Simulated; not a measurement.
input.yaml

```yaml
crystal:
  lattice:
    - [0.0, 2.4387767854, 2.4387767854]
    - [2.4387767854, 0.0, 2.4387767854]
    - [2.4387767854, 2.4387767854, 0.0]
  atoms:
    - { symbol: Sb, position: [0.0, 0.0, 0.0] }
hamiltonian:
  xc: revpbe
  pseudopotentials:
    kind: paw
    paw:
      Sb: "pseudopotentials/Sb.paw"
basis:
  ecutwfc: 420
  fft_grid_basis: typed
kpoints:
  mp_grid: { grid: [13, 13, 13], shift: [0, 0, 0] }
magnetization:
  spin_polarized: false
scf:
  occupations: { method: fermi_dirac, width: 0.1 }
  lower_state_search: "off"
output:
  stress: true
```

Output

```
Engine: dft, aarch64-unknown-linux-gnu
Pseudopotentials: kind: paw
Pseudopotential: Sb, paw, valence charge 15, recommended cutoff 420 eV (normal) 
Functional definition: revPBE
  parameter kappa = 1.245
  parameter beta = 0.06672455060314922
  exchange = pbe_x(kappa = kappa, mu = beta*pi^2/3)
  correlation = pbe_c(beta = beta)
Crystal: 1 atoms, lattice volume = 29.010 Å³
Basis set: ecut = 420 eV, 537 PW (Γ)
Bands: 12, of which v1, the nominal top of the filled ones, is band 8 counted from 1 (7 counted from 0)
Symmetry: 48 space group operations
Space group: Fm-3m (ITA 225), of the structure as read, at distance tolerance 3.1e-5 Å
k-points: 84 of 2197
Non-local potential: Sb, projectors of the file, l = 0: 2, l = 1: 2, l = 2: 2, l = 3: 2
PAW form: soft (Blöchl's): semilocal exchange-correlation on the pseudo side does not see the compensation charge
PAW frozen core: Sb, regenerated for the run's functional, and the local potential with it (the file was generated under x = pbe(κ = 0.804, μ = 0.2195149727645171), c = pbe(β = 0.06672455060314922))
PAW one-centre angular grid: Sb, 590 points (default); XC on 64 Gauss nodes
Initial density: superposition of atomic densities (neutral atoms: chi_scale 0, normalization atom), corrected by the library's trained network
Initial wavefunctions: pseudopotential atomic-orbital guess
Functional: x = revpbe(κ = 1.245, μ = 0.2195149727645171), c = pbe(β = 0.06672455060314922)
SCF iter   1: F=—  HF=-6490.342737 eV  |F-HF|=—  |Δ(HF+E_count)|=         —  Δρ=1.78e-3  dr2=4.19e-4  ethr=1.77e-3  ⟨swp⟩=5.0  Hψ=5847  notcnv=0
SCF iter   2: F=—  HF=-6490.342006 eV  |F-HF|=—  |Δ(HF+E_count)|=   7.31e-4  Δρ=9.66e-4  dr2=1.79e-4  ethr=2.79e-6  ⟨swp⟩=2.0  Hψ=2241  notcnv=0
SCF iter   3: F=—  HF=-6490.342031 eV  |F-HF|=—  |Δ(HF+E_count)|=   2.48e-5  Δρ=2.62e-4  dr2=1.08e-5  ethr=1.20e-6  ⟨swp⟩=1.4  Hψ=1094  notcnv=0
SCF iter   4: F=—  HF=-6490.342032 eV  |F-HF|=—  |Δ(HF+E_count)|=   9.94e-7  Δρ=4.55e-5  dr2=5.16e-7  ethr=7.19e-8  ⟨swp⟩=2.0  Hψ=1588  notcnv=0
iter 5 did not close the SCF: its close was put off for the readings that it lacked (scf_convergence_deferred on its scf_iter line)
SCF iter   5: F=-6490.342032 eV  HF=-6490.342032 eV  |F-HF|=5.14e-8  |Δ(HF+E_count)|=   1.39e-7  Δρ=1.28e-5  dr2=7.63e-8  ethr=3.44e-9  ⟨swp⟩=2.0  Hψ=1610  notcnv=0
SCF iter   6: F=-6490.342032 eV  HF=-6490.342032 eV  |F-HF|=2.79e-9  |Δ(HF+E_count)|=   2.49e-8  Δρ=2.91e-6  dr2=3.91e-9  ethr=5.08e-10  ⟨swp⟩=2.2  Hψ=3630  notcnv=0
SCF 1 converged in 6 iterations: F = -6490.342032 eV  dr2 = 3.91e-9
SCF converged after 6 iterations
Free energy (F): -6490.342032 eV
Harris-Foulkes:  -6490.342032 eV  (|F-HF|=2.79e-9)
Internal energy: -6490.315303 eV  (E = F + TS)
E sigma→0 (E₀):  -6490.328667 eV
Entropy (-TS):   -0.026729 eV (-26.729 meV/atom)
Fermi energy:    10.578189 eV
--- Per-component energies (eV) ---
  E_band       = -159.850885
  E_kinetic    = 205.115624
  E_local      = -1491.743404  (includes V_loc(G=0)·N_el)
  E_nonlocal   = 360.813345
  E_hartree    = 676.742057
  E_xc         = -138.009317
  E_vxc        = -95.328558  (∫ρ·V_xc dr)
  E_paw        = -4580.476900  (= ΣΔE_a)
  E_vpaw       = -492.194477  (= ΣTr[D̂ρ^β])
  E_aug_tail   = -0.000001  (compensation charges beyond the density's cutoff)
  E_ewald      = -1522.749795
  E_core_change = -0.006912  (= ΣΔE_core)
  E_smearing   = -0.026729  (= −TS)
  E_closure    = 0.000000  (closes the sum)
  Σ components = -6490.342032   (vs F -6490.342032, Δ=0.00e0)
--- Stress (GPa, compression-positive) ---
       -1.852072       0.000000      -0.000000
        0.000000      -1.852072      -0.000000
        0.000000       0.000000      -1.852072
  P = ⅓ Tr σ = -1.8521 GPa (-18.521 kbar)
```

Time and hardware: the revPBE equation of state behind this needed 0.74 s on 2 threads (processor not recorded). The program was a development build.
